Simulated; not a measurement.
All numbers below come from DFT PBE, scalar-relativistic, plane waves, PAW. Settings: cutoff 420 eV, Γ-centred meshes spaced at most about 0.3 Å⁻¹, and about 0.25 Å⁻¹ or finer for metals (2π included), Gaussian smearing. No spin polarisation in the final relaxations.

Temperature and zero-point effects are left out.

Compare these two cells of SiSn5, each relaxed at this level.

A.

```xyz
12
Lattice="3.2250 0.0000 0.0000 0.0000 17.6618 0.0000 -0.0175 0.0000 5.7324" Properties=species:S:1:pos:R:3 pbc="T T T"
Si    0.7973    0.0000    1.9563
Si    2.4102    0.0000    3.7761
Sn    0.8115    2.6520    1.3713
Sn    2.3960    2.6520    4.3611
Sn    2.3960   15.0099    4.3611
Sn    0.8115   15.0099    1.3713
Sn    2.4307   11.9269    4.3008
Sn    0.7769   11.9269    1.4316
Sn    0.8230    8.8309    1.4287
Sn    2.3845    8.8309    4.3036
Sn    2.4307    5.7349    4.3008
Sn    0.7769    5.7349    1.4316
```

B.

```xyz
6
Lattice="2.3739 -7.0043 0.0000 2.3739 7.0043 0.0000 0.0000 0.0000 4.7009" Properties=species:S:1:pos:R:3 pbc="T T T"
Si    2.3739    0.0000    2.3504
Sn    0.0000    0.0000    0.0000
Sn    2.3739   -2.2273    0.0000
Sn    2.3739   -4.7824    2.3504
Sn    2.3739    4.7824    2.3504
Sn    2.3739    2.2273    0.0000
```

Question: Which is lower in energy, and by how much?

Answer: A is lower, by 88 meV/atom. A has space group P2/m (No. 10), 27.2 Å³/atom and no gap on its mesh; B has Si and Sn ordered on fcc sites, space group Cmmm (No. 65), 26.1 Å³/atom and no gap. Counting Sn atoms around Si (those within 1.25 times the shortest such distance or 1.15 times the sum of covalent radii; the shortest distance is added where it is long for a bond), A has Si 2 and B has Si 12 from 3.2 Å. The lower one is the more open, so pressure narrows the difference. Even the lower one lies +0.14 eV/atom against the reference forms of the elements (uncorrected), so neither is stable at this level. Both come from invented guesses.

Cells relaxed within their symmetry can be saddle points.

Cost: of two of the runs behind this (PBE cell relaxation; inputs of 6 to 12 atoms), the shorter took 2 min of wall time and the longer 13 min, on one thread of Intel Xeon 6975P-C (Granite Rapids). Launch command: `dft run input.yaml --threads 1 --pin off --max-ram 2560MiB --backend cpu --events-out ev --progress --plain --runs-dir out`. The hosts were shared, so the times are rough. The program was a development build.
